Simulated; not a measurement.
**BaF₂ (CdI2-type structure)**

Method: PBE, scalar-relativistic; no spin polarisation; PAW, 420 eV, 10×10×6 k-mesh, Gaussian smearing of 0.05 eV; PAW files: the program's generated set soft_2.

```yaml
crystal:
  lattice:
    - [4.20349, 0.00000, 0.00000]
    - [-2.10174, 3.64033, 0.00000]
    - [0.00000, 0.00000, 5.45358]
  atoms:
    - { symbol: Ba, position: [0.00000, 0.00000, 0.00000] }
    - { symbol: F, position: [0.33333, 0.66667, 0.17990] }
    - { symbol: F, position: [0.66667, 0.33333, 0.82010] }
```

This is a trial structure; measured cells of the compound in the Crystallography Open Database are in space group Fm-3m.

The geometry was relaxed with PBE and stays fixed; the gap of the first row includes a band path, the others are on their meshes. A negative pressure means that the level wants a smaller cell.

| level | k-mesh | gap (eV) | P (GPa) | rough cost (core-min) |
| --- | --- | --- | --- | --- |
| PBE | 10×10×6 | 5.77 | 0.0 | – |

And under r²SCAN (10×10×6, 500 eV): gap, pressure?

Gap 6.46 eV, pressure -0.7 GPa; cost about 6 core-seconds.

And under PBE with spin–orbit coupling (10×10×6): gap, pressure?

Gap 5.73 eV, pressure 0.0 GPa; cost of the order of 17 core-seconds.

What do the gap and the pressure become under LDA (10×10×6)?

Gap 5.63 eV, pressure -3.4 GPa; cost roughly 2.2 core-seconds.

Give the gap and the pressure for HSE06 (6×6×4).

Gap 7.58 eV, pressure -0.6 GPa; cost about 40 core-seconds.

Give the gap and the pressure for PBEsol (10×10×6).

Gap 5.86 eV, pressure -1.7 GPa; cost about 2.3 core-seconds.

**Why the levels differ.**

The pressures rise from LDA over PBEsol to PBE. The gradient terms favour an uneven density and so weaken the binding; PBEsol's are smaller than PBE's, and LDA has none.

HSE06 widens the gap from 5.77 to 7.58 eV (meshes differ): its quarter of short-range exact exchange removes part of the self-interaction that holds occupied states too high in PBE.

Semilocal functionals underestimate band gaps, commonly by a third or more.

The hybrid's mesh is coarser. The hybrid's pressure is less tightly converged. Pressures are a third of the stress tensor's trace; costs are rough, on shared cores (AMD EPYC 9R45 96-Core Processor (Zen 5)).
